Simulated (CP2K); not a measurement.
## GePd: equation of state with LDA

Crystal: GePd.

```
Ge Pd
1.0
     3.17167    0.00000    0.00000
     0.00000    3.17167    0.00000
     0.00000    0.00000    3.17167
Ge Pd
1 1
Cartesian
  0.0000 0.0000 0.0000
  1.5858 1.5858 1.5858
```

The cell was built by a generator and needn't be a form met in nature.

- Program: CP2K 2026.2
- Task: equation of state
- Functional: LDA
- Potentials or basis: GTH_POTENTIALS Ge GTH-PADE-q4, Pd GTH-PADE-q18; TZVP-MOLOPT-PBE-GTH basis
- Density cutoff: 6803 eV
- k mesh: 8 × 8 × 8
- Occupations: fermi-dirac, width 0.01 eV
- Spin: no spin polarisation
- SCF solver: diagonalisation with k points
- Quickstep method: GPW
- EPS_DEFAULT: 1.0E-9
- EPS_SCF: 1.0E-6
- MAX_SCF: 100
- SCF_GUESS: ATOMIC
- k points reduced by the point group: yes
- Mesh centred on Gamma: yes
- CHOLESKY: OFF
- EPS_EIGVAL: 1.0E-7
- MIXING METHOD: BROYDEN_MIXING
- MIXING ALPHA: 0.4
- NBUFFER: 8
- NGRIDS: 5
- Basis sets: Ge TZVP-MOLOPT-PBE-GTH-q4, Pd TZVP-MOLOPT-PBE-GTH-q18
- Potentials: Ge GTH-PADE-q4 of GTH_POTENTIALS, Pd GTH-PADE-q18 of GTH_POTENTIALS
- ADDED_MOS: [13]
- REL_CUTOFF (Ry): 60 Ry
- MIXING BETA (1/bohr): 1.5 1/bohr
- CUTOFF of the grids: 500 Ry

```yaml
Equilibrium_volume: "14.72 Å³/atom (rough: see the caveat)"
Bulk_modulus: 168 GPa (rough)
```

Energy against volume, from the lowest point:
| volume (Å³/atom) | energy (meV/atom) |
| --- | --- |
| 14.996 | 0.00 |
| 15.315 | 9.04 |
| 15.634 | 23.53 |
| 15.953 | 43.04 |
| 16.272 | 67.08 |
| 16.591 | 94.87 |
| 16.910 | 125.84 |

All runs of the series together: 3.7 min on 1 thread of Arm Neoverse V2 (shared host).

Caveat: the minimum lies near or beyond the end of the volumes run; the basis of atomic orbitals isn't converged, which shifts pressures, moduli and gaps.
